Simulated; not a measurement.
WO₃: Electric field gradients

The cell is a structure deposited in the COD, its atoms then relaxed with PBE in this cell.

```xyz
16
Lattice="5.2610 0.0000 0.0000 0.0000 5.1280 0.0000 -0.2737 0.0000 7.6451" Properties=species:S:1:pos:R:3 pbc="T T T"
W     1.2631    1.3489    2.1886
W     3.8611    3.9129    1.6340
W     3.7243    3.7791    5.4565
W     1.1262    1.2151    6.0111
O     4.9852    0.2274    1.5922
O     0.1390    2.7914    2.2303
O     0.0022    4.9006    6.0529
O     4.8484    2.3366    5.4148
O     2.3074    4.8931    1.5931
O     2.8167    2.3291    2.2294
O     2.6799    0.2349    6.0520
O     2.1706    2.7989    5.4157
O     1.3230    1.7143    0.0587
O     3.8012    4.2783    3.7639
O     3.6644    3.4137    7.5864
O     1.1861    0.8497    3.8812
```

Sites (sets of like atoms) are named by element and the number of their first atom in this list.

Computed with an electronic-structure code: DFT, PBE, plane waves and PAW (field gradients read without the response of the frozen cores, which leaves them typically 4 to 6 % off), scalar-relativistic, 420 eV cutoff, Γ-centred 4×4×3 k-points, Fermi–Dirac smearing 0.02 eV.

C_Q = eQV_zz/h, which is 24.18 MHz for Q = 1 b and V_zz = 10²¹ V/m²; η = (V_xx − V_yy)/V_zz. Directions are in the Cartesian axes of the cell vectors above, for the atom listed; none is given where the gradient is under 0.02 or η is above 0.95.

Q: Give the quadrupolar parameters of the distinct sites.

A: 

```json
{"site": "W", "first atom": "1", "first shell": "6 O at 1.77–2.16 Å", "V_zz (10²¹ V/m²)": "14.25", "η": "0.36", "direction of V_zz (x, y, z)": "0.06 0.11 0.99"}
{"site": "O5", "first atom": "5", "first shell": "2 W at 1.83–2.00 Å, angle 156°", "V_zz (10²¹ V/m²)": "4.01", "η": "0.41", "direction of V_zz (x, y, z)": "0.73 0.69 -0.03"}
{"site": "O9", "first atom": "9", "first shell": "2 W at 1.84–1.99 Å, angle 150°", "V_zz (10²¹ V/m²)": "4.48", "η": "0.12", "direction of V_zz (x, y, z)": "-0.63 0.77 -0.06"}
{"site": "O13", "first atom": "13", "first shell": "2 W at 1.77–2.16 Å, angle 154°", "V_zz (10²¹ V/m²)": "2.67", "η": "0.18", "direction of V_zz (x, y, z)": "0.02 -0.30 0.95"}
```

At O5 V_zz points along the shorter of its two bonds, to W (within 9°). At O13 V_zz points along the longer of its two bonds, to W (within 9°).

At this cell the principal stresses reach 5 GPa in size with PBE, which can matter for small gradients. Without spin–orbit coupling the gradients at and beside W can be off by some per cent, at some sites by more.

Hardware: 1 thread of Arm Neoverse V2 (aarch64; 8 cores open to the job, memory cap 3.0 GiB, no GPU), a shared host with a load of 0.5 a core. Wall time 31 s, CPU time 31 s, peak memory 0.56 GiB.
